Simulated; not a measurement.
The elements of this relaxed trial crystal are hidden behind letters.

```
lattice vectors (Å)
   5.2672    0.0000    0.0000
  -2.6336    4.5615    0.0000
   0.0000    0.0000    6.8748
fractional positions
X 0.3333 0.6667 0.7210
X 0.6667 0.3333 0.2790
Z 0.0000 0.0000 0.5000
```

The calculation used DFT PBE, scalar-relativistic, plane waves, PAW. The final run on the 3-atom cell used 420 eV, a Γ-centred 6×6×4 mesh, 0.02 eV smearing and no spin polarisation.

| Quantity | Value |
| --- | --- |
| Space group | P-3m1 (No. 164) |
| Conventional cell | a = 5.267 Å, c = 6.875 Å |
| Volume per atom | 55.06 Å³ |
| Density | 4.63 g/cm³ |
| Energy over the elements | +0.034 eV/atom |
| Gap on the 6×6×4 mesh of the 3-atom cell | 0.92 eV |

Energies are uncorrected and count from the elements' standard states at the same level.

Q: X is an s-block element of period 6 and Z is a d-block element of period 6. Which elements are they?

A: X = Cs, Z = Pt, so the formula is Cs2Pt, here in the cadmium iodide type. Density times volume gives a mean mass of 4.63 × 55.06/1.6605 = 153.5 u per atom, and this set has 153.6 u. Cs has 3 Pt at 3.40 Å, 3 Cs at 4.30 Å, 3 Cs at 4.89 Å and 6 Cs at 5.27 Å; around Pt lie 6 Cs at 3.40 Å. Other sets within the hints have nearly the same mass, so mass alone doesn't settle it; this one was computed.

These runs have no spin–orbit coupling, which can matter for Pt. Kohn–Sham gaps at this level usually fall short of measured ones. A structure relaxed within its symmetry needn't be a true minimum.

Wall times with 3 atoms in the input, where recorded: PBE single point, 4.5 s; PBE cell relaxation (3 runs), 12 to 95 s each. They ran on one thread of Arm Neoverse V1. Launch command: `dft run input.yaml --threads 1 --pin off --max-ram 2560MiB --backend cpu --events-out ev --progress --plain --runs-dir out`. The times give a sense of scale, and aren't a controlled comparison. The hosts were shared, and the program was a development build.
